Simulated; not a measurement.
## Two states of MnInN

```
Mn In N
1.0
     1.56657    2.71338    0.00000
    -3.13315    5.42677    0.00000
     0.00000    0.00000   10.24619
Mn In N
4 4 4
Direct
  0.00000 0.00000 0.00004
  0.00000 0.50000 0.00004
  0.00000 0.00000 0.50004
  0.00000 0.50000 0.50004
  0.33330 0.16670 0.24660
  0.33330 0.66670 0.24660
  0.66660 0.33335 0.74660
  0.66660 0.83335 0.74660
  0.66670 0.33330 0.09800
  0.66670 0.83330 0.09800
  0.33340 0.16665 0.59800
  0.33340 0.66665 0.59800
```

Method: PBE, with on-site exact exchange 0.31 on Mn d (all-electron-ortho-atomic projectors); PAW, plane waves to 420 eV, 7×4×2 (shifted by 0.5, 0, 0 steps) mesh, fermi-dirac occupations (width 0.1 eV), atoms fixed.

State A: Mn1 up, Mn2 down, Mn3 down, Mn4 up (collinear spin). State B: Mn1 up, Mn2 down, Mn3 up, Mn4 down (collinear spin).

Task: Compare the two self-consistent states.

Result: State A is lower by 3.9 meV an atom at zero smearing. So small a gap isn't resolved on this mesh where a state is a metal.

```json
{"state": "A", "free energy (meV/atom)": "0.0", "largest moment in a small sphere (μB)": "3.90", "net moment (μB/cell)": "0.00", "gap on mesh (eV)": "metal", "pressure (GPa)": "13.0", "largest force (eV/Å)": "1.08"}
{"state": "B", "free energy (meV/atom)": "3.7", "largest moment in a small sphere (μB)": "3.90", "net moment (μB/cell)": "0.00", "gap on mesh (eV)": "metal", "pressure (GPa)": "13.1", "largest force (eV/Å)": "1.09"}
```

Origin: a known structure type with other elements, at an estimated volume, so it need not be a known compound. Caveats: another magnetic order, which this cell may not hold, can open a gap; the k mesh is coarse if the cell is a metal; atoms or cell far from equilibrium.

Time and hardware: of two timed runs behind this (inputs of 12 atoms), the shorter needed 1.7 min of wall time and the longer 2.3 min, on 2 threads (processor not recorded). The program was a development build.
